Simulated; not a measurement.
**Charge transition levels of C started on a Ga site next to a Ga vacancy in wurtzite GaN**

Supercell of 95 atoms (a = 9.548 Å, b = 11.025 Å, c = 10.371 Å, α = 90.00°, β = 90.00°, γ = 90.00°), the single k point (¼, ¼, ¼) without its symmetry partners, the program with PAW and plane waves, without spin–orbit coupling. Each charge state was relaxed with PBEsol; other functionals are single points on PBEsol atoms; where several starts ran, each row takes the lowest. The valence top and gap of the host come from its small cell on a dense mesh, with the band extrema sought between the mesh points, lined up by the mean potential. Energies hold the monopole and alignment terms (assumed dielectric constant 9.5) and put the Fermi level at the host's valence top.

PBEsol (host gap 1.87 eV):

```
charge  energy less that of q = +1 (eV)  moment (μB)  nearest atoms to the placed atom or the middle of the vacant sites (Å)
   +1*                            0.000          3.0                                          N 1.48, N 1.56, N 1.57, N 1.57
     0                            0.017          2.0                                          N 1.43, N 1.59, N 1.61, N 1.62
    −1                            0.641          1.0                                          N 1.42, N 1.60, N 1.62, N 1.63
    −2                            1.979  0 (no spin)                                          N 1.42, N 1.60, N 1.61, N 1.64
```

Problem. Where do the PBEsol transition levels lie? A level (q/q′) is [E(q′) − E(q)]/(q − q′).

Solution. Among the charges computed, from the valence top: (+1/0) at 0.02 eV (with a starred state); (0/−1) at 0.62 eV; (−1/−2) at 1.34 eV.

Problem. With a host gap of 3.19 eV, estimate where HSE06 puts the levels of the charges +1, −2.

Solution. Among the charges computed, from the valence top: (+1/−2) at 1.36 eV, across charges that are missing here (it is a level only if those are never the lowest).

HSE06 (host gap 3.19 eV):

| charge | energy less that of q = +1 (eV) | moment (μB) | nearest atoms to the placed atom or the middle of the vacant sites (Å) |
| --- | --- | --- | --- |
| +1 | 0.000 | 3.0 | N 1.48, N 1.56, N 1.57, N 1.57 |
| −2 | 4.088 | 0 (no spin) | N 1.42, N 1.60, N 1.61, N 1.64 |

* the charge sits partly or wholly in a band of the host, so this cell can't place a level with this state, and a match or miss with it says little.

A level within a few tenths of an eV of an edge may be shallow, or near the edge only because that functional's gap is too small. A cell of this size at one k point can't place a shallow carrier.

Semilocal functionals tend to spread a hole or an electron that a hybrid traps, and a hybrid on PBEsol atoms lacks the distortion that traps it.

Each state relaxed from few starts and may have missed a lower structure; the structure can change with the charge, also beyond the atoms listed.

The alignment term reaches 0.54 eV here, and the levels are uncertain by a good part of that.

By PBEsol the host's top filled band at this k point lies 0.13 eV below the valence top and its lowest empty band 1.00 eV above the conduction edge. A charge in those bands shifts the levels by as much, and the point-charge term doesn't apply to it.

Between the neutral and singly negative states, PBEsol places an acceptor level at 0.62 eV, in the lower part of its gap, and the next at 1.34 eV, in the upper part. This fits electron counting: a Ga vacancy lacks three electrons and carbon on a Ga site supplies one, so the neutral pair keeps two holes, probably in N 2p dangling bonds around the vacancy. The moment of 2.0 μB, falling to 1.0 μB when an electron is added, agrees. Repulsion between the added electrons helps separate the two levels. The pair thus acts as a deep double acceptor, although isolated carbon on Ga is a donor.

The small carbon atom draws in its N neighbours, but one C–N contact is clearly shorter than the others, which are stretched. The short one probably involves an N atom bordering the vacancy, which is freer to relax.

The HSE06 value of 1.36 eV averages over three electron additions, so its closeness to the second PBEsol acceptor level is not agreement between the functionals. Whether the pair is bound against separation remains open.

Timing: 14 of the runs behind this (inputs of 2 to 96 atoms) took 2 s to 13 min of wall time each (median 40 s), on 2 to 11 threads of AMD EPYC 7R13 or Arm Neoverse V2 (where recorded), plus one NVIDIA GB300 or H100 GPU for 9 of the runs. Of these: PBEsol single point (4 runs, 2 to 96 atoms), 2 to 21 s each on 2 to 8 threads, plus one NVIDIA GB300 GPU for 2 of the runs; PBEsol relaxation (3 runs, 95 atoms), 28 to 66 s each on one NVIDIA H100 GPU, with 4 to 11 threads; HSE06 single point (6 runs, 2 to 96 atoms), 21 s to 13 min each on 2 to 11 threads, plus one NVIDIA GB300 or H100 GPU for 3 of the runs. Each time covers all that its run computed. Some machines were shared, and the program was a development build.
